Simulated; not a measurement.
C3N4 on the sites of β-Si3N4 (relaxed group P6_3/m), relaxed with r2SCAN: the symmetry is P6_3/m (No. 176, hexagonal); a = 6.415 Å, c = 2.411 Å in the conventional setting, 6.14 Å³ an atom. Around C lie 4 N at 1.45–1.46 Å; around N lie 3 C at 1.46 Å; around N lie 3 C at 1.45 Å. The primitive cell holds 14 atoms in 85.94 Å³. No spin polarisation and no zero-point or thermal motion; the cell was built from a prototype and may be hypothetical.

Computed values: HSE06 (6×6×6) gives a least gap of 4.87 eV and a least direct gap of 5.10 eV. PBEsol's static dielectric constant, on its own cell and averaged over directions, is 7.4.

**Question.** What is the density?

**Answer.** The cell holds 6 C, 8 N: M = 6×12.011 + 8×14.007 = 184.12 u in V = 85.94 Å³. ρ = 1.66054 × M/V = 1.66054 × 184.12/85.94 = 3.558 g/cm³, for the static r2SCAN lattice.

**Question.** At what wavelength does absorption set in by HSE06, excitons left aside?

**Answer.** λ = 1239.84 eV nm/E: 255 nm for the least gap, where it needs phonons and is weak, and 243 nm for direct transitions. That lies in the ultraviolet, so by this gap the crystal is transparent to visible light.

**Question.** As a gate dielectric 3 nm thick, what equivalent oxide thickness and capacitance would it have, with 3.9 for amorphous SiO₂?

**Answer.** EOT = t × 3.9/κ = 3 × 3.9/7.4 = 1.58 nm; C/A = ε₀κ/t = 8.854 × 7.4/3 = 21.8 fF/µm². This takes the ideal crystal's mean κ, without interface layers; the tensor is anisotropic (6.4, 7.9, 7.9), so an oriented film differs.

The meshes of the hybrids are coarse, so their gaps aren't converged to the digits shown.

For a response run the program warns that the ground state's bands aren't all converged, so ε∞ carries an extra error.

Wall-clock times: PBE band structure (14 atoms), 8.3 s; r2SCAN relaxation (14 atoms), 14 s; PBE relaxation (14 atoms), 23 s; PBEsol relaxation (14 atoms), 27 s; PBEsol phonon run, 1.8 min; HSE06 single point (14 atoms), 2.1 min. They ran on one NVIDIA H100 GPU, with 2 threads of AMD EPYC 7R13 (Zen 3). This isn't a like-for-like benchmark. The hosts were shared with other jobs. The program was a development build.
